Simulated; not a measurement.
Level of theory: DFT PBE, scalar-relativistic, plane waves, PAW. Settings: cutoff 420 eV, Γ-centred meshes spaced at most about 0.3 Å⁻¹ (2π included), Gaussian smearing. No spin polarisation.

All energies are static (0 K, no zero-point motion).

Two relaxed structures of CsLi2GaN2:

A.

```cif
data_structure
_symmetry_space_group_name_H-M 'P-3m1'
_symmetry_Int_Tables_number 164
_cell_length_a 3.4969
_cell_length_b 3.4969
_cell_length_c 7.6658
_cell_angle_alpha 90.000
_cell_angle_beta 90.000
_cell_angle_gamma 120.000
_cell_volume 81.18
loop_
_atom_site_label
_atom_site_type_symbol
_atom_site_symmetry_multiplicity
_atom_site_Wyckoff_symbol
_atom_site_fract_x
_atom_site_fract_y
_atom_site_fract_z
_atom_site_occupancy
Cs1 Cs 1 a 0.00000 0.00000 0.00000 1
Li1 Li 2 d 0.66667 0.33333 0.33397 1
Ga1 Ga 1 b 0.00000 0.00000 0.50000 1
N1 N 2 d 0.66667 0.33333 0.65197 1
```

B.

```cif
data_structure
_symmetry_space_group_name_H-M 'I4/mmm'
_symmetry_Int_Tables_number 139
_cell_length_a 4.5345
_cell_length_b 4.5345
_cell_length_c 10.0167
_cell_angle_alpha 90.000
_cell_angle_beta 90.000
_cell_angle_gamma 90.000
_cell_volume 205.96
loop_
_atom_site_label
_atom_site_type_symbol
_atom_site_symmetry_multiplicity
_atom_site_Wyckoff_symbol
_atom_site_fract_x
_atom_site_fract_y
_atom_site_fract_z
_atom_site_occupancy
Cs1 Cs 2 b 0.50000 0.50000 0.00000 1
Li1 Li 4 d 0.50000 0.00000 0.25000 1
Ga1 Ga 2 a 0.00000 0.00000 0.00000 1
N1 N 4 e 0.50000 0.50000 0.32302 1
```

**Question.** Which is lower in energy, and by how much?

**Answer.** B is lower, by 120 meV/atom. A has space group P-3m1 (No. 164), 13.5 Å³/atom and a gap of 0.32 eV on its mesh; B has space group I4/mmm (No. 139), 17.2 Å³/atom and a gap of 1.48 eV. Counting N atoms around Cs, Ga and Li (those within 1.25 times the shortest such distance or 1.15 times the sum of covalent radii; a plus sign parts nearer from farther groups; the shortest distance is added where it is long for a bond), A has Cs 6, Li 3+1, Ga 6 from 2.3 Å and B has Cs 2+8, Li 4 from 2.4 Å, Ga 2. The lower one is the more open, so pressure narrows the difference. In A, around Cs lie 6 Li at 3.26 Å, 6 N at 3.35 Å, 6 Cs at 3.50 Å and 2 Ga at 3.83 Å; Li is surrounded by 3 N at 2.02 Å, 3 Ga at 2.39 Å, 1 N at 2.44 Å, 3 Li at 3.25 Å and 3 Cs at 3.26 Å; Ga has 6 N at 2.33 Å, 6 Li at 2.39 Å, 6 Ga at 3.50 Å and 2 Cs at 3.83 Å; N has 3 Li at 2.02 Å, 3 Ga at 2.33 Å, 1 Li at 2.44 Å, 3 N at 3.08 Å and 3 Cs at 3.35 Å. In B, Cs has 4 Ga at 3.21 Å, 2 N at 3.24 Å, 8 Li at 3.38 Å, 8 N at 3.66 Å and 4 Cs at 4.53 Å; Li is surrounded by 4 N at 2.38 Å, 4 Li at 3.21 Å, 4 Cs at 3.38 Å and 4 Ga at 3.38 Å; around Ga lie 2 N at 1.77 Å and 4 Cs at 3.21 Å; around N lie 1 Ga at 1.77 Å, 4 Li at 2.38 Å, 1 Cs at 3.24 Å, 5 N at 3.52–3.55 Å and 4 Cs at 3.66 Å. Both come from invented guesses. The lowest form computed isn't among them: it has space group P-1 (No. 2), 22.9 Å³/atom and lies 185 meV/atom below the best shown.

Kohn–Sham gaps at this level usually fall short of measured ones. Cells relaxed within their symmetry can be saddle points. Some types were kept out of the candidates beforehand, so the set may lack a known form.
